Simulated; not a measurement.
**Relaxing LiNb3**

Method: DFT PBE, scalar-relativistic, plane waves, PAW. Cutoff 420 eV, Γ-centred k mesh, Gaussian smearing, no spin polarisation in the final step.

LiNb3 was placed on the AlF3 structure type (R-3c, No. 167), with Li in place of Al, Nb in place of F, at a guessed volume.

```xyz
8
Lattice="2.8186 1.6273 4.7434 -2.8186 1.6273 4.7434 0.0000 -3.2547 4.7434" Properties=species:S:1:pos:R:3 pbc="T T T"
Li    0.0000    0.0000    7.1152
Li    0.0000    0.0000    0.0000
Nb   -0.4087   -1.6273    5.9293
Nb    1.6137    0.4597    5.9293
Nb   -1.2050    1.1676    5.9293
Nb    0.4087    1.6273    8.3010
Nb   -1.6137   -0.4597    8.3010
Nb    1.2050   -1.1676    8.3010
```

Steps on the 6×6×6 mesh (8 atoms). 12 of 19 steps are shown, and the free energy counts from the last. Trial steps that were taken back and renewals of the plane-wave basis can be among the rows.

| step | ΔF (meV/atom) | V (Å³/atom) | P (GPa) | largest force component (eV/Å) |
| --- | --- | --- | --- | --- |
| 1 | 1672.0 | 16.32 | 23.21 | 2.411 |
| 3 | 1052.4 | 17.53 | 1.47 | 1.113 |
| 4 | 871.5 | 17.11 | 0.79 | 1.518 |
| 6 | 600.4 | 17.18 | 7.99 | 1.283 |
| 8 | 495.0 | 17.82 | 1.18 | 0.320 |
| 9 | 430.0 | 18.11 | 0.51 | 0.122 |
| 11 | 263.5 | 17.70 | 1.10 | 0.018 |
| 12 | 171.2 | 17.29 | 2.22 | 0.190 |
| 14 | 54.1 | 16.74 | 1.01 | 0.259 |
| 16 | 11.6 | 16.84 | 2.72 | 0.021 |
| 17 | 3.1 | 17.03 | 1.01 | 0.004 |
| 19 | 0.0 | 17.16 | -0.05 | 0.000 |

The cell was then made exact in the group found at 0.06 Å. A final relaxation ran on a 8×8×8 mesh. The relaxed crystal, Pm-3n (No. 223):

Space group Pm-3n (No. 223). a = 5.162 Å, b = 5.162 Å, c = 5.162 Å, α = 90.00°, β = 90.00°, γ = 90.00°
```tsv
atom	site	symmetry	x	y	z
Li	2a	m-3.	0.5000	0.5000	0.5000
Nb	6c	-4m.2	0.5000	0.2500	0.0000
```

| Quantity | Value |
| --- | --- |
| Volume per atom | 17.20 Å³ |
| Density | 6.90 g/cm³ |
| Energy over the elements | 0.36 eV/atom |
| Gap on the 8×8×8 mesh | 0 eV (a metal) |

Energies over the elements count from the elements' standard structures at the same level, with no empirical corrections.

The final run used a 8×8×8 mesh on its 8-atom cell and 0.10 eV smearing. The k mesh leaves about 4 meV/atom of noise in metals.

Symmetry constrained the relaxation, so the result can be a saddle point.

Cost: 3 runs of about 3.4 core-minutes in all, on Intel Xeon 6975P-C (Granite Rapids) (shared hosts).